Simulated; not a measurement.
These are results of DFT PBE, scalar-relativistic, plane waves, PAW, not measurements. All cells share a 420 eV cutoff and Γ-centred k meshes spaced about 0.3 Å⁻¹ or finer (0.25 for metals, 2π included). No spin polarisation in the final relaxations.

Temperature and zero-point effects are left out. All come from trial cells, and lower structures may exist.

Question: These unrelaxed guesses for Cs3InO2 are each relaxed within their symmetry. Order them by the energy at which they end, lowest first.
A.

```
CELL_PARAMETERS angstrom
5.96389 0.00000 0.00000
0.00000 5.96389 0.00000
0.00000 0.00000 6.49562
ATOMIC_POSITIONS crystal
Cs 0.50000 0.50000 0.99424
Cs 0.00000 0.50000 0.53612
Cs 0.50000 0.00000 0.53612
In 0.00000 0.00000 0.45882
O 0.50000 0.50000 0.52558
O 0.00000 0.00000 0.13374
```

B.

```
CELL_PARAMETERS angstrom
-3.09711 3.09711 6.39334
3.09711 -3.09711 6.39334
3.09711 3.09711 -6.39334
ATOMIC_POSITIONS crystal
Cs 0.75000 0.25000 0.50000
Cs 0.25000 0.75000 0.50000
Cs 0.00000 0.00000 0.00000
In 0.50000 0.50000 0.00000
O 0.80057 0.80057 0.00000
O 0.19943 0.19943 0.00000
```

C.

```
CELL_PARAMETERS angstrom
-3.30349 4.32256 3.43952
3.30349 -4.32256 3.43952
3.30349 4.32256 -3.43952
ATOMIC_POSITIONS crystal
Cs 0.94128 0.44128 0.50000
Cs 0.51089 0.75645 0.75444
Cs 0.00201 0.75645 0.24556
In 0.50388 0.50388 0.00000
O 0.08397 0.08397 0.00000
O 0.49462 0.99462 0.50000
```

D.

```
CELL_PARAMETERS angstrom
4.31811 0.00000 0.00000
0.00000 4.69372 4.90815
0.00000 -4.69372 4.90815
ATOMIC_POSITIONS crystal
Cs 0.50000 0.79712 0.79712
Cs 0.00000 0.30482 0.69735
Cs 0.00000 0.69735 0.30482
In 0.50000 0.19785 0.19785
O 0.00000 0.98195 0.98195
O 0.50000 0.52091 0.52091
```

Answer: D (ends in Amm2, 0 meV/atom), A (ends in P4mm, 35 meV/atom), C (ends in Imm2, 88 meV/atom), B (ends in I4/mmm, 99 meV/atom).

The k mesh leaves some 4 meV/atom of noise in the energy of each metallic cell. A magnetic state wasn't ruled out in cells without spin, among them I4/mmm. The Amm2 cell has imaginary phonons, to 26i cm⁻¹. Without a clear test, and held by symmetry: P4mm, Imm2 and I4/mmm. Some candidate types were left out of the draw beforehand, so a known form may be missing.

Run times: 8 of the runs behind this (PBE cell relaxation; inputs of 6 atoms) took 46 s to 13 min of wall time each (median 68 s), on one thread of AMD EPYC 7R43 (Zen 3). Launch command: `dft run input.yaml --threads 1 --pin off --max-ram 2560MiB --backend cpu --events-out ev --progress --plain --runs-dir out`. The hosts were shared, and the program was a development build.
